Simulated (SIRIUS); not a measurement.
Wanted: the native input for a SIRIUS 7.10.0 run.

* Task: single point
* Functional: PBE
* Potentials or basis: PseudoDojo 0.4.1 PBE standard (scalar relativistic)
* Cutoff: 915 eV
* Density cutoff: 3659 eV
* k mesh: 8 × 8 × 4
* Occupations: fermi-dirac, width 0.05 eV
* Spin: no spin polarisation
* Libxc names: ["XC_GGA_X_PBE", "XC_GGA_C_PBE"]
* Energy tol: 1e-08 Ha
* Density tol: 1e-06
* Mixer: anderson
* Mixing beta: 0.7
* Max scf: 100
* Radial cutoff for the potentials' integrals: 6.5 bohr

The system is ZrS2.

```
Zr S
1.0
     3.64649    0.00000    0.00000
    -1.82325    3.15796    0.00000
     0.00000    0.00000    6.68150
Zr S
1 2
Direct
  0.00560 0.00267 0.49463
  0.98450 0.98461 0.14205
  0.00354 0.99734 0.84547
```

The cell was built by a generator and needn't be a form met in nature.

The cell isn't the ideal one: atoms moved at random, drawn with an rms of 0.05 Å.

One way to write it, as run:

sirius.json

```json
{
  "control": {
    "processing_unit": "cpu",
    "verbosity": 2,
    "num_bands_to_print": 20,
    "print_forces": true,
    "print_stress": true
  },
  "parameters": {
    "electronic_structure_method": "pseudopotential",
    "xc_functionals": ["XC_GGA_X_PBE", "XC_GGA_C_PBE"],
    "gk_cutoff": 8.2,
    "pw_cutoff": 16.4,
    "ngridk": [8, 8, 4],
    "shiftk": [0, 0, 0],
    "smearing": "fermi_dirac",
    "smearing_width": 0.0018374661,
    "num_bands": 20,
    "num_mag_dims": 0,
    "num_dft_iter": 100,
    "energy_tol": 1e-08,
    "density_tol": 1e-06
  },
  "iterative_solver": {
    "type": "davidson",
    "min_tolerance": 1e-09,
    "tolerance_scale": [0.1, 0.25]
  },
  "mixer": {
    "type": "anderson",
    "beta": 0.7,
    "max_history": 8
  },
  "settings": {
    "tol_ne": 1e-10,
    "pseudo_grid_cutoff": 6.5
  },
  "unit_cell": {
    "lattice_vectors": [
      [1.0, 0.0, 0.0],
      [-0.500001371182, 0.866027330392, 0.0],
      [0.0, 0.0, 1.832309974798]
    ],
    "lattice_vectors_scale": 6.8908674162,
    "atom_coordinate_units": "lattice",
    "atom_types": ["Zr", "S"],
    "atom_files": {
      "Zr": "Zr.json",
      "S": "S.json"
    },
    "atoms": {
      "Zr": [
        [0.005604, 0.00267, 0.494635]
      ],
      "S": [
        [-0.015496, -0.015391, 0.142055],
        [0.003542, -0.002656, 0.845471]
      ]
    }
  }
}
```

Potentials or basis: PseudoDojo 0.4.1 PBE standard (scalar relativistic).

Launch:

```console
$ upf_to_json Zr.upf
$ upf_to_json S.upf
$ OMP_NUM_THREADS=1 sirius.scf --input=sirius.json --output=out.json --task=0
```

Results of the run:

```
Pressure               : 0.1 GPa
Largest force          : 0.632 eV/Å
Band gap on the k mesh : none (metal or under the smearing width)
```

Wall time 6.7 min on 1 thread of Arm Neoverse V1 (shared host), peak memory 1.5 GiB.
